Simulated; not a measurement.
# RbZn₄P₃: reading a single point

```xyz
8
Lattice="3.9576 -0.0587 -0.0272 -0.0587 4.1216 0.0330 -0.0674 0.0819 10.3563" Properties=species:S:1:pos:R:3 pbc="T T T"
Rb    0.0688    0.1727    5.3829
Zn    3.5599    1.7936    1.7767
Zn    1.8823    0.1567    1.5221
Zn    3.6316    1.9342    8.8390
P     2.1231    0.1440    8.7106
P     1.6361    2.1796    2.5972
P     1.6859    2.2850    7.4130
Zn    0.0997    0.0107    0.0587
```

Single point with PBE, no spin polarisation. Cutoff 420 eV, PAW datasets, 5×5×2 (shifted by 0.5, 0.5, 0 steps) k mesh, fermi-dirac filling (width 0.1 eV).

Q: Is the cell too large or too small?

A: The pressure is 5.7 GPa (compression positive), so with the atoms held at these fractions the cell would first expand; the forces are large, so a full relaxation may end otherwise. The principal stresses 1.9, 4.0, 11.2 GPa differ, so its shape would change too.

Q: Is there a gap?

A: It is a metal on this mesh, though the bands barely overlap, with about 1.3 states/eV a cell as the mean within 0.25 eV of the Fermi level.

Q: Which atom feels the largest force, and which way?

A: The largest is on P6: 3.32 eV/Å, components (-0.72, 1.15, 3.03). It makes 128° with the line to a nearest neighbour, Zn2 at 2.13 Å.

Q: Is it stable against the elements?

A: 0.07 eV an atom against the elements' usual phases (free molecules for gases, crystals otherwise, with no correction for O₂ or N₂), so at this geometry it isn't bound against them. Relaxing would lower it.

Origin: a cell with a point defect, so it need not be a known compound. Caveats: the k mesh is coarse if the cell is a metal; atoms or cell far from equilibrium.

The run behind this (8 atoms in its input) took 29 s on 2 threads (processor not recorded). Launch command: `dft run input.yaml --threads 2 --pin off --max-ram 2560MiB --backend cpu --events-out ev --progress --plain --runs-dir out`. The program was a development build.
